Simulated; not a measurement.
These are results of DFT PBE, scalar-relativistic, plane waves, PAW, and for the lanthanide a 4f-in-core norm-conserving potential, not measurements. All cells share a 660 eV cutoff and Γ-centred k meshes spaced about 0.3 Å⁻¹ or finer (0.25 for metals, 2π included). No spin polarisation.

These are static total energies at zero pressure.

Compare these two cells of SrPr2C2, each relaxed at this level.

1.

```xyz
5
Lattice="4.5154 0.0000 0.0000 -2.2577 3.9105 0.0000 0.0000 0.0000 7.0781" Properties=species:S:1:pos:R:3 pbc="T T T"
Sr    0.0000    0.0000    0.0000
Pr    0.0000    2.6070    4.5028
Pr    2.2577    1.3035    2.5753
C     0.0000    0.0000    4.2258
C     0.0000    0.0000    2.8523
```

2.

```xyz
5
Lattice="4.6726 0.0000 0.0000 0.0000 1.9595 8.8319 0.0000 -1.9595 8.8319" Properties=species:S:1:pos:R:3 pbc="T T T"
Sr    0.0000    0.0000   13.0172
Pr    2.3363    0.0000    6.9680
Pr    0.0000    0.0000    0.4718
C     4.0160    0.0000   15.6285
C     0.6565    0.0000   15.6285
```

Question: Which would you expect to be lower, and how large is the difference?

Answer: Cell 1 is lower, by 49 meV/atom. Cell 1 has space group P-3m1 (No. 164), 25.0 Å³/atom and no gap on its mesh; cell 2 has space group Amm2 (No. 38), 32.3 Å³/atom and no gap. Counting C atoms around Pr and Sr (those within 1.25 times the shortest such distance or 1.15 times the sum of covalent radii, 1.27 where that leaves under three; a plus sign parts nearer from farther groups; a slash parts the counts of unlike sites), cell 1 has Sr 2, Pr 3+3 and cell 2 has Sr 2, Pr 2/4. Cell 1 and cell 2 both hold C–C pairs. The denser one is the lower, and pressure would at first widen the difference. Even the lower one lies +0.17 eV/atom against the reference forms of the elements (uncorrected), so neither is stable at this level. In cell 1, Sr is surrounded by 2 C at 2.85 Å and 6 Pr at 3.66 Å; around Pr lie 3 C at 2.62 Å, 3 C at 3.09 Å, 3 Pr at 3.24 Å and 3 Sr at 3.66 Å; C has 1 C at 1.37 Å, 3 Pr at 2.62 Å and 1 Sr at 2.85 Å. In cell 2, around Sr lie 2 C at 2.69 Å, 2 Sr at 3.92 Å and 6 Pr at 4.13–4.20 Å; around Pr on its first site lie 4 C at 2.59 Å, 4 C at 3.58 Å, 6 Pr at 3.84–3.92 Å and 4 Sr at 4.13 Å; around C lie 1 C at 1.31 Å, 3 Pr at 2.59 Å and 1 Sr at 2.69 Å; 1 more site not described. Both come from trial cells of a structure search, whose lowest cell (Immm, 25.1 Å³/atom) lies 74 meV/atom below the lower of the two.

Cells relaxed within their symmetry can be saddle points. Some candidate types were left out of the draw beforehand, so a known form may be missing.

The lanthanide is trivalent by construction, without f bands, f moments or other valences.

Timing: 3 of the runs behind this (PBE cell relaxation; inputs of 5 atoms) needed 2.3 to 6.8 min of wall time each, on one thread of Intel Xeon Platinum 8488C (Sapphire Rapids). Launch command: `dft run input.yaml --threads 1 --pin off --max-ram 2816MiB --backend cpu --events-out ev --progress --plain --runs-dir out`. The hosts were shared, and the program was a development build.
